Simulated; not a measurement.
**Time and memory for Hg₁₂Te₁₁P**

```yaml
crystal:
  lattice:
    - [9.3108750032, 0.0, 0.0]
    - [-4.6554375016, 8.0634542842, 0.0]
    - [0.0, 0.0, 10.42318864]
  atoms:
    - { symbol: Hg, position: [0.1594462657, 0.1594462657, 0.0] }
    - { symbol: Hg, position: [0.151947054, 0.6595770173, -0.0076797445] }
    - { symbol: Hg, position: [0.6595770173, 0.151947054, 0.0076797445] }
    - { symbol: Hg, position: [0.6616988131, 0.6616988131, 0.0] }
    - { symbol: Hg, position: [0.0434176405, 0.3205250854, 0.6257857001] }
    - { symbol: Hg, position: [0.0007387238, 0.8241083197, 0.666176745] }
    - { symbol: Hg, position: [0.4885631029, 0.3578701068, 0.6577621882] }
    - { symbol: Hg, position: [0.4929787277, 0.8350287226, 0.6724761341] }
    - { symbol: Hg, position: [0.3205250854, 0.0434176405, 0.3742142999] }
    - { symbol: Hg, position: [0.3578701068, 0.4885631029, 0.3422378118] }
    - { symbol: Hg, position: [0.8241083197, 0.0007387238, 0.333823255] }
    - { symbol: Hg, position: [0.8350287226, 0.4929787277, 0.3275238659] }
    - { symbol: P, position: [0.2601402713, 0.2601402713, 0.5] }
    - { symbol: Te, position: [0.2420114303, 0.7479066185, 0.4979879951] }
    - { symbol: Te, position: [0.7479066185, 0.2420114303, 0.5020120049] }
    - { symbol: Te, position: [0.7416873367, 0.7416873367, 0.5] }
    - { symbol: Te, position: [0.0006516729, 0.2597994021, 0.1680649048] }
    - { symbol: Te, position: [-0.0016088827, 0.7597797905, 0.1665824727] }
    - { symbol: Te, position: [0.4957775921, 0.2566677445, 0.1684659494] }
    - { symbol: Te, position: [0.4922955052, 0.7489919392, 0.1712979285] }
    - { symbol: Te, position: [0.2597994021, 0.0006516729, 0.8319350952] }
    - { symbol: Te, position: [0.2566677445, 0.4957775921, 0.8315340506] }
    - { symbol: Te, position: [0.7597797905, -0.0016088827, 0.8334175273] }
    - { symbol: Te, position: [0.7489919392, 0.4922955052, 0.8287020715] }
total_charge: -1
kpoints:
  mp_grid: { grid: [3, 3, 2] }
scf:
  occupations: { method: fermi_dirac, width: 0.01 }
hamiltonian:
  xc: r2scan
  pseudopotentials: { kind: paw }
output:
  forces: true
  stress: true
  populations: true
  efg: { quadrupole_moments_barn: { Hg: 0.387 }, contact_densities: true }
  write_density: true
  write_potential: true
  elf: true
  volumetric_format: npy
```

```sh
dft run input.yaml --threads 4 --pin off --max-ram 8192MiB --backend cpu --events-out ev --progress --plain --runs-dir out
```

It runs on 4 threads of Arm Neoverse V1 (aarch64; 8 cores open to the job, memory cap 8.0 GiB, no GPU), a shared host with a load of 0.6 a core.

Question: How much time and memory should be set aside?

Answer: About 3.2 min of wall time (12 min of CPU time) and 5.9 GiB. The run holds 422 valence electrons in 254 bands, about 19803 plane waves a k-point and 8 irreducible k-points, and took 8 SCF iterations. Times on a shared host vary by tens of per cent.
